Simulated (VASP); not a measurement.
Here is a VASP 6.6.1 calculation.

The input POSCAR:

```
EuN
1.0
    0.0000000000      2.5069990500      2.5069990500
    2.5069990500      0.0000000000      2.5069990500
    2.5069990500      2.5069990500      0.0000000000
Eu N
1 1
Direct
    0.5000000000      0.5000000000      0.5000000000
    0.0000000000      0.0000000000      0.0000000000
```

Contents of INCAR.step1:

```
ALGO     = Normal         # electronic algorithm
EDIFF    = 1E-4           # SCF threshold, eV
ENCUT    = 520            # plane-wave cutoff, eV
GGA      = PE             # functional
ISMEAR   = 0              # smearing method
ISPIN    = 2              # spin polarisation
LASPH    = T              # aspherical terms in the spheres
LCHARG   = F              # write CHGCAR
LDAU     = T              # DFT+U
LDAUJ    = 0 0          
LDAUL    = 3 -1           # shell
LDAUTYPE = 2            
LDAUU    = 2 0            # U, eV
LMAXMIX  = 6              # l up to which the mixer works
LREAL    = F              # projectors in reciprocal space
LWAVE    = T              # write WAVECAR
MAGMOM   = 6.71 -0.37     # initial moments
NBANDS   = 22             # bands
NELM     = 150            # most SCF steps
PREC     = Accurate       # precision mode
SIGMA    = 0.05           # smearing width, eV
```

Contents of INCAR.step2:

```
ALGO     = Normal         # electronic algorithm
EDIFF    = 1E-6           # SCF threshold, eV
ENCUT    = 520            # plane-wave cutoff, eV
ISIF     = 2              # what is computed and relaxed
ISMEAR   = 0              # smearing method
ISPIN    = 2              # spin polarisation
ISTART   = 1            
LASPH    = T              # aspherical terms in the spheres
LCHARG   = F              # write CHGCAR
LDAU     = T              # DFT+U
LDAUJ    = 0 0          
LDAUL    = 3 -1           # shell
LDAUPRINT= 1            
LDAUTYPE = 2            
LDAUU    = 2 0            # U, eV
LMAXMIX  = 6              # l up to which the mixer works
LMIXTAU  = T            
LORBIT   = 11             # projections on sites
LREAL    = F              # projectors in reciprocal space
LWAVE    = F              # write WAVECAR
MAGMOM   = 6.71 -0.37     # initial moments
METAGGA  = R2SCAN         # meta-GGA
NBANDS   = 22             # bands
NELM     = 150            # most SCF steps
PREC     = Accurate       # precision mode
SIGMA    = 0.05           # smearing width, eV
```

File KPOINTS:

```
k-points
0
Gamma
  7 7 7
```

Potentials or basis: VASP PAW PBE potentials, release 64 (Eu, N).

Launch:

```bash
$ cat potpaw_PBE.64/Eu/POTCAR potpaw_PBE.64/N/POTCAR > POTCAR
$ cp INCAR.step1 INCAR
$ mpirun -np 1 vasp_std > vasp.out
$ cp INCAR.step2 INCAR
$ mpirun -np 1 vasp_std > vasp.out
```

Question: What does it give for the band gap on the k mesh?

Answer: None (metal or under the smearing width).

Question: What does it give for the pressure?

Answer: 4.3 GPa.

Question: Predict the net moment.

Answer: 6.00 μB per cell.

Eigenvalues of the final occupation matrices:
| site | spin | trace | eigenvalues |
| --- | --- | --- | --- |
| site 1 f | 1 | 6.34 | 0.82 0.82 0.82 0.97 0.97 0.97 0.97 |
| site 1 f | 2 | 0.04 | 0.00 0.00 0.00 0.00 0.01 0.01 0.01 |

Caveat: the PAW data sets were made with another functional, which shifts forces and pressure a little; spin-orbit coupling is left out, which moves the levels of the heavy elements; a cell with one magnetic atom can't hold antiferromagnetic order, which such compounds often take. The state reached can hang on the start; a lower one may exist.

The r2SCAN+U single point behind this (2 atoms in its input) took 2.8 min (wall time) on one MPI rank of Intel Xeon Platinum 8259CL (Skylake/Cascade Lake). The host was shared with other jobs, which can slow a run.
